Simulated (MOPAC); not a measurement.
**CaI2 at PM7: moving one setting at a time**

Aim: start from a run with usual settings and see what each changed setting does to the results.

Method: PM7, atoms fixed, no spin polarisation, in MOPAC 23.2.5.

**1. The starting structure**

Symmetry: P-3m1, No. 164, trigonal system. The conventional cell has a = 4.468 Å, b = 4.468 Å, c = 6.973 Å, α = 90.00°, β = 90.00°, γ = 120.00°. Ca (site symmetry -3m) has 6 I at 3.13 Å as nearest neighbours. I (site symmetry 3m) is surrounded by 3 Ca at 3.13 Å.

Structure file:

```cif
data_structure
_symmetry_space_group_name_H-M 'P-3m1'
_symmetry_Int_Tables_number 164
_cell_length_a 4.4680
_cell_length_b 4.4680
_cell_length_c 6.9732
_cell_angle_alpha 90.000
_cell_angle_beta 90.000
_cell_angle_gamma 120.000
_cell_volume 120.56
loop_
_atom_site_label
_atom_site_type_symbol
_atom_site_symmetry_multiplicity
_atom_site_Wyckoff_symbol
_atom_site_fract_x
_atom_site_fract_y
_atom_site_fract_z
_atom_site_occupancy
Ca1 Ca 1 a 0.00000 0.00000 0.00000 1
I1 I 2 d 0.33333 0.66667 0.25409 1
```

The structure type (1T (CdI2) bulk) is imposed and need not be the compound's stable one.

**2. The reference run**

The gap of PM6 and PM7 is a difference of Hartree-Fock-like orbital energies, with no screening; it often comes out too large, and it hangs on the parameters.

run.mop reads:

```
PM7 1SCF GRADIENTS AUX(PRECISION=6) THREADS=1
crystal as a cluster of 3x3x2 conventional cells

Ca 0.000000 1 0.000000 1 0.000000 1
I 0.000000 1 2.579599 1 1.771847 1
I 2.233998 1 1.289799 1 5.201335 1
Ca 0.000000 1 0.000000 1 6.973183 1
I 0.000000 1 2.579599 1 8.745030 1
I 2.233998 1 1.289799 1 12.174518 1
Ca -2.233998 1 3.869398 1 0.000000 1
I -2.233998 1 6.448997 1 1.771847 1
I -0.000000 1 5.159197 1 5.201335 1
Ca -2.233998 1 3.869398 1 6.973183 1
I -2.233998 1 6.448997 1 8.745030 1
I -0.000000 1 5.159197 1 12.174518 1
Ca -4.467996 1 7.738796 1 0.000000 1
I -4.467996 1 10.318395 1 1.771847 1
I -2.233998 1 9.028596 1 5.201335 1
Ca -4.467996 1 7.738796 1 6.973183 1
I -4.467996 1 10.318395 1 8.745030 1
I -2.233998 1 9.028596 1 12.174518 1
Ca 4.467996 1 0.000000 1 0.000000 1
I 4.467996 1 2.579599 1 1.771847 1
I 6.701994 1 1.289799 1 5.201335 1
Ca 4.467996 1 0.000000 1 6.973183 1
I 4.467996 1 2.579599 1 8.745030 1
I 6.701994 1 1.289799 1 12.174518 1
Ca 2.233998 1 3.869398 1 0.000000 1
I 2.233998 1 6.448997 1 1.771847 1
I 4.467996 1 5.159197 1 5.201335 1
Ca 2.233998 1 3.869398 1 6.973183 1
I 2.233998 1 6.448997 1 8.745030 1
I 4.467996 1 5.159197 1 12.174518 1
Ca 0.000000 1 7.738796 1 0.000000 1
I 0.000000 1 10.318395 1 1.771847 1
I 2.233998 1 9.028596 1 5.201335 1
Ca 0.000000 1 7.738796 1 6.973183 1
I 0.000000 1 10.318395 1 8.745030 1
I 2.233998 1 9.028596 1 12.174518 1
Ca 8.935992 1 0.000000 1 0.000000 1
I 8.935992 1 2.579599 1 1.771847 1
I 11.169990 1 1.289799 1 5.201335 1
Ca 8.935992 1 0.000000 1 6.973183 1
I 8.935992 1 2.579599 1 8.745030 1
I 11.169990 1 1.289799 1 12.174518 1
Ca 6.701994 1 3.869398 1 0.000000 1
I 6.701994 1 6.448997 1 1.771847 1
I 8.935992 1 5.159197 1 5.201335 1
Ca 6.701994 1 3.869398 1 6.973183 1
I 6.701994 1 6.448997 1 8.745030 1
I 8.935992 1 5.159197 1 12.174518 1
Ca 4.467996 1 7.738796 1 0.000000 1
I 4.467996 1 10.318395 1 1.771847 1
I 6.701994 1 9.028596 1 5.201335 1
Ca 4.467996 1 7.738796 1 6.973183 1
I 4.467996 1 10.318395 1 8.745030 1
I 6.701994 1 9.028596 1 12.174518 1
Tv 13.403988 1 0.000000 1 0.000000 1
Tv -6.701994 1 11.608194 1 0.000000 1
Tv 0.000000 1 0.000000 1 13.946365 1
```

Launch:

```bash
$ mopac run.mop
```

The log of the run (excerpt; [...] marks lines left out):

```text
[...]
           Empirical Formula: Ca18 I36  =    54 atoms
[...]
     SCF FIELD WAS ACHIEVED
[...]
                                                       MOPAC v23.2.5 Linux
          FINAL HEAT OF FORMATION =      -1967.92953 KCAL/MOL =   -8233.81714 KJ/MOL
          H.o.F. per unit cell    =       -109.32942 KCAL, for 18 unit cells, unit cell = Ca1 I2
          GRADIENT NORM           =         90.14293          =       12.26690 PER ATOM
          IONIZATION POTENTIAL    =          9.476068 EV
          HOMO LUMO ENERGIES (EV) =         -9.476 -0.593
          NO. OF FILLED LEVELS    =        144
          MOLECULAR WEIGHT        =       5290.0020         POINT GROUP:  C1
          VOLUME OF UNIT CELL     =       2170.000 CUBIC ANGSTROMS
          DENSITY                 =          4.048 GRAMS/CC
                              A   =         13.404 ANGSTROMS
                              B   =         13.404 ANGSTROMS
                              C   =         13.946 ANGSTROMS
[...]
                             CARTESIAN COORDINATES
   1   Ca        0.000000000     0.000000000     0.000000000
   2    I        0.000000000     2.579599000     1.771847000
   3    I        2.233998000     1.289799000     5.201335000
   4   Ca        0.000000000     0.000000000     6.973183000
   5    I        0.000000000     2.579599000     8.745030000
   6    I        2.233998000     1.289799000    12.174518000
   7   Ca       -2.233998000     3.869398000     0.000000000
   8    I       -2.233998000     6.448997000     1.771847000
   9    I       -0.000000000     5.159197000     5.201335000
  10   Ca       -2.233998000     3.869398000     6.973183000
  11    I       -2.233998000     6.448997000     8.745030000
  12    I       -0.000000000     5.159197000    12.174518000
  13   Ca       -4.467996000     7.738796000     0.000000000
[...]
              NET ATOMIC CHARGES AND DIPOLE CONTRIBUTIONS
  ATOM NO.   TYPE          CHARGE      No. of ELECS.   s-Pop       p-Pop       d-Pop
    1         Ca           1.260785        0.7392     0.64480     0.09442
    2          I          -0.630392        7.6304     1.94196     5.68556     0.00288
    3          I          -0.630392        7.6304     1.94196     5.68556     0.00288
    4         Ca           1.260785        0.7392     0.64480     0.09442
    5          I          -0.630392        7.6304     1.94196     5.68556     0.00288
    6          I          -0.630392        7.6304     1.94196     5.68556     0.00288
    7         Ca           1.260785        0.7392     0.64480     0.09442
    8          I          -0.630392        7.6304     1.94196     5.68556     0.00288
    9          I          -0.630392        7.6304     1.94196     5.68556     0.00288
   10         Ca           1.260785        0.7392     0.64480     0.09442
   11          I          -0.630392        7.6304     1.94196     5.68556     0.00288
   12          I          -0.630392        7.6304     1.94196     5.68556     0.00288
[...]
 * JOB ENDED NORMALLY *
[...]
```

Wall time 5.2 s (1 thread of Arm Neoverse V1, shared host); peak memory 0.051 GiB.

Gap 8.88 eV. The 54 atoms of the cluster fold only a few k-points onto the zone centre, so gap and energy may not be converged in the cluster's size.

**3. Change: method = PM6-D3H4**

run.mop: that of step 2 with these lines changed.

```diff
@@ -1,2 +1,2 @@
-PM7 1SCF GRADIENTS AUX(PRECISION=6) THREADS=1
+PM6-D3H4 1SCF GRADIENTS AUX(PRECISION=6) THREADS=1
 crystal as a cluster of 3x3x2 conventional cells
```

Launch:

```bash
$ mopac run.mop
```

The log of the run (excerpt; [...] marks lines left out):

```text
[...]
           Empirical Formula: Ca18 I36  =    54 atoms
[...]
     SCF FIELD WAS ACHIEVED
[...]
                                                       MOPAC v23.2.5 Linux
          FINAL HEAT OF FORMATION =      -1956.84470 KCAL/MOL =   -8187.43821 KJ/MOL
          H.o.F. per unit cell    =       -108.71359 KCAL, for 18 unit cells, unit cell = Ca1 I2
          GRADIENT NORM           =         75.12216          =       10.22283 PER ATOM
          IONIZATION POTENTIAL    =          7.490312 EV
          HOMO LUMO ENERGIES (EV) =         -7.490 -0.503
          NO. OF FILLED LEVELS    =        144
          MOLECULAR WEIGHT        =       5290.0020         POINT GROUP:  C1
          VOLUME OF UNIT CELL     =       2170.000 CUBIC ANGSTROMS
          DENSITY                 =          4.048 GRAMS/CC
                              A   =         13.404 ANGSTROMS
                              B   =         13.404 ANGSTROMS
                              C   =         13.946 ANGSTROMS
[...]
              NET ATOMIC CHARGES AND DIPOLE CONTRIBUTIONS
  ATOM NO.   TYPE          CHARGE      No. of ELECS.   s-Pop       p-Pop       d-Pop
    1         Ca           1.025280        0.9747     0.51487     0.45985
    2          I          -0.512638        7.5126     1.98587     5.52531     0.00146
    3          I          -0.512629        7.5126     1.98587     5.52530     0.00146
    4         Ca           1.025281        0.9747     0.51487     0.45985
    5          I          -0.512632        7.5126     1.98587     5.52530     0.00146
    6          I          -0.512624        7.5126     1.98587     5.52530     0.00146
    7         Ca           1.025279        0.9747     0.51487     0.45985
    8          I          -0.512647        7.5126     1.98587     5.52532     0.00146
    9          I          -0.512657        7.5127     1.98587     5.52533     0.00146
   10         Ca           1.025280        0.9747     0.51487     0.45985
   11          I          -0.512642        7.5126     1.98587     5.52532     0.00146
   12          I          -0.512652        7.5127     1.98587     5.52532     0.00146
[...]
 * JOB ENDED NORMALLY *
[...]
```

Run time: 6.6 s. Hardware: 1 thread of Arm Neoverse V1, shared host; peak memory 0.055 GiB.

Totals of another method or basis aren't compared here.

**4. Change: CUTOFP = 10**

run.mop: that of step 3 with these lines changed.

```diff
@@ -1,2 +1,2 @@
-PM6-D3H4 1SCF GRADIENTS AUX(PRECISION=6) THREADS=1
+PM7 1SCF CUTOFP=10 GRADIENTS AUX(PRECISION=6) THREADS=1
 crystal as a cluster of 3x3x2 conventional cells
```

Launch:

```bash
$ mopac run.mop
```

The log of the run (excerpt; [...] marks lines left out):

```text
[...]
           Empirical Formula: Ca18 I36  =    54 atoms
[...]
     SCF FIELD WAS ACHIEVED
[...]
                                                       MOPAC v23.2.5 Linux
          FINAL HEAT OF FORMATION =      -2070.70693 KCAL/MOL =   -8663.83780 KJ/MOL
          H.o.F. per unit cell    =       -115.03927 KCAL, for 18 unit cells, unit cell = Ca1 I2
          GRADIENT NORM           =         38.19973          =       5.19832 PER ATOM
          IONIZATION POTENTIAL    =          9.487650 EV
          HOMO LUMO ENERGIES (EV) =         -9.488 -0.223
          NO. OF FILLED LEVELS    =        144
          MOLECULAR WEIGHT        =       5290.0020         POINT GROUP:  C1
          VOLUME OF UNIT CELL     =       2170.000 CUBIC ANGSTROMS
          DENSITY                 =          4.048 GRAMS/CC
                              A   =         13.404 ANGSTROMS
                              B   =         13.404 ANGSTROMS
                              C   =         13.946 ANGSTROMS
[...]
              NET ATOMIC CHARGES AND DIPOLE CONTRIBUTIONS
  ATOM NO.   TYPE          CHARGE      No. of ELECS.   s-Pop       p-Pop       d-Pop
    1         Ca           1.300149        0.6999     0.61717     0.08268
    2          I          -0.650074        7.6501     1.94252     5.70470     0.00285
    3          I          -0.650075        7.6501     1.94252     5.70470     0.00285
    4         Ca           1.300149        0.6999     0.61717     0.08268
    5          I          -0.650074        7.6501     1.94252     5.70470     0.00285
    6          I          -0.650075        7.6501     1.94252     5.70470     0.00285
    7         Ca           1.300149        0.6999     0.61717     0.08268
    8          I          -0.650074        7.6501     1.94252     5.70470     0.00285
    9          I          -0.650075        7.6501     1.94252     5.70470     0.00285
   10         Ca           1.300149        0.6999     0.61717     0.08268
   11          I          -0.650074        7.6501     1.94252     5.70470     0.00285
   12          I          -0.650075        7.6501     1.94252     5.70470     0.00285
[...]
 * JOB ENDED NORMALLY *
[...]
```

Wall time 2.5 s (1 thread of Arm Neoverse V1, shared host); peak memory 0.047 GiB.

Against the reference run the gap moves by +0.38 eV and the energy by -82.5 meV/atom.

**5. Change: method = AM1**

run.mop: that of step 4 with these lines changed.

```diff
@@ -1,2 +1,2 @@
-PM7 1SCF CUTOFP=10 GRADIENTS AUX(PRECISION=6) THREADS=1
+AM1 1SCF GRADIENTS AUX(PRECISION=6) THREADS=1
 crystal as a cluster of 3x3x2 conventional cells
```

Launch:

```bash
$ mopac run.mop
```

The log of the run (excerpt; [...] marks lines left out):

```text
[...]
           Empirical Formula: Ca18 I36  =    54 atoms
[...]
     SCF FIELD WAS ACHIEVED
[...]
                                                       MOPAC v23.2.5 Linux
          FINAL HEAT OF FORMATION =      -2507.83039 KCAL/MOL =  -10492.76237 KJ/MOL
          H.o.F. per unit cell    =       -139.32391 KCAL, for 18 unit cells, unit cell = Ca1 I2
          GRADIENT NORM           =        250.10052          =       34.03437 PER ATOM
          IONIZATION POTENTIAL    =          9.074653 EV
          HOMO LUMO ENERGIES (EV) =         -9.075 -1.019
          NO. OF FILLED LEVELS    =        144
          MOLECULAR WEIGHT        =       5290.0020         POINT GROUP:  C1
          VOLUME OF UNIT CELL     =       2170.000 CUBIC ANGSTROMS
          DENSITY                 =          4.048 GRAMS/CC
                              A   =         13.404 ANGSTROMS
                              B   =         13.404 ANGSTROMS
                              C   =         13.946 ANGSTROMS
[...]
              NET ATOMIC CHARGES AND DIPOLE CONTRIBUTIONS
  ATOM NO.   TYPE          CHARGE      No. of ELECS.   s-Pop       p-Pop
    1         Ca           0.347488        1.6525     0.50391     1.14860
    2          I          -0.173711        7.1737     1.92470     5.24901
    3          I          -0.173740        7.1737     1.92470     5.24904
    4         Ca           0.347492        1.6525     0.50391     1.14860
    5          I          -0.173719        7.1737     1.92470     5.24902
    6          I          -0.173740        7.1737     1.92471     5.24903
    7         Ca           0.347510        1.6525     0.50393     1.14856
    8          I          -0.173801        7.1738     1.92470     5.24910
    9          I          -0.173766        7.1738     1.92469     5.24907
   10         Ca           0.347516        1.6525     0.50392     1.14856
   11          I          -0.173797        7.1738     1.92470     5.24910
   12          I          -0.173754        7.1738     1.92470     5.24906
[...]
 * JOB ENDED NORMALLY *
[...]
```

Wall time 1.4 s (1 thread of Arm Neoverse V1, shared host); peak memory 0.02 GiB.

Totals of another method or basis aren't compared here.

(Part 1 of 2 ends here.)
